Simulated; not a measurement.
Method: DFT PBE, scalar-relativistic, plane waves, PAW. All cells share a 420 eV cutoff and Γ-centred k meshes spaced at most about 0.3 Å⁻¹ (about 0.25 or finer for metals, 2π included). No spin polarisation.

Temperature and zero-point effects are left out.

**Question.** Which of these relaxed structures of MgTi₂N₂ is the lowest in energy?
A.

```
Mg Ti N
1.0
    -1.49656    1.49656    6.53664
     1.49656   -1.49656    6.53664
     1.49656    1.49656   -6.53664
Mg Ti N
1 2 2
Direct
  0.50000 0.50000 0.00000
  0.17489 0.17489 0.00000
  0.82510 0.82510 0.00000
  0.66642 0.66642 0.00000
  0.33358 0.33358 0.00000
```

B.

```
Mg Ti N
1.0
     1.72695    0.99706    6.67037
    -1.72695    0.99706    6.67037
     0.00000   -1.99411    6.67037
Mg Ti N
1 2 2
Direct
  0.00000 0.00000 0.00000
  0.78354 0.78354 0.78354
  0.21646 0.21646 0.21646
  0.11082 0.11082 0.11082
  0.88918 0.88918 0.88918
```

C.

```
Mg Ti N
1.0
    -1.56658    2.06309    4.65833
     1.56658   -2.06309    4.65833
     1.56658    2.06309   -4.65833
Mg Ti N
1 2 2
Direct
  0.00000 0.00000 0.00000
  0.68569 0.68569 0.00000
  0.31431 0.31431 0.00000
  0.16982 0.66982 0.50000
  0.83018 0.33018 0.50000
```

**Answer.** A. The next of these, C, lies 107 meV/atom higher. Forms: A I4/mmm; C Immm; B R-3m. Counting N atoms around Mg and Ti (those within 1.25 times the shortest such distance or 1.15 times the sum of covalent radii): A has Mg 2, Ti 5; C has Mg 4, Ti 4; B has Mg 2, Ti 4. All come from invented guesses.

Cells relaxed within their symmetry can be saddle points. Some structure types and database cells were kept out of the candidates from the start, so a known form may be missing.
